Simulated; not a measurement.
Computed with DFT PBE, scalar-relativistic, plane waves, PAW. All cells share a 420 eV cutoff and Γ-centred k meshes spaced at most about 0.3 Å⁻¹ (about 0.25 or finer for metals, 2π included). No spin polarisation in the final relaxations.

Temperature and zero-point effects are left out.

Compare these two cells of ZnCd₃O₄, each relaxed at this level.

A.

```
Zn Cd O
1.0
     3.32530    0.00000    0.00000
     0.00000    3.32530    0.00000
     0.00000    0.00000    9.26878
Zn Cd O
1 3 4
Direct
  0.00000 0.00000 0.00000
  0.50000 0.50000 0.24153
  0.00000 0.00000 0.50000
  0.50000 0.50000 0.75847
  0.00000 0.00000 0.23188
  0.50000 0.50000 0.50000
  0.00000 0.00000 0.76812
  0.50000 0.50000 0.00000
```

B.

```
Zn Cd O
1.0
     3.51712    0.00000    0.00000
     0.00000    3.51712    0.00000
     0.00000    0.00000   10.10210
Zn Cd O
1 3 4
Cartesian
  0.0000 0.0000 5.0510
  0.0000 0.0000 0.0000
  1.7586 1.7586 2.6952
  1.7586 1.7586 7.4069
  1.7586 0.0000 1.3480
  0.0000 1.7586 4.0457
  1.7586 0.0000 6.0564
  0.0000 1.7586 8.7541
```

Problem. Which is lower in energy, and by how much?

Solution. B is lower, by 55 meV/atom. A has Zn and Cd ordered on rock salt sites, space group P4/mmm (No. 123), 12.8 Å³/atom and no gap on its mesh; B has Zn and Cd ordered on zinc blende sites, space group P-4m2 (No. 115), 15.6 Å³/atom and no gap. Counting O atoms around Cd and Zn (those within 1.25 times the shortest such distance or 1.15 times the sum of covalent radii; a plus sign parts nearer from farther groups), A has Zn 2+4, Cd 6 and B has Zn 4, Cd 4. The lower one is the more open, so pressure narrows the difference. Both come from invented guesses.

The zero gap of P4/mmm, P-4m2 may come from the functional, which often closes small gaps. Cells relaxed within their symmetry can be saddle points.

Of two of the runs behind this (PBE cell relaxation; inputs of 8 atoms), the shorter took 2 min of wall time and the longer 2.2 min, on one thread of Intel Xeon at 2.7 GHz. Launch command: `dft run input.yaml --threads 1 --pin off --max-ram 2560MiB --backend cpu --events-out ev --progress --plain --runs-dir out`. The hosts were shared with other jobs. The program was a development build.
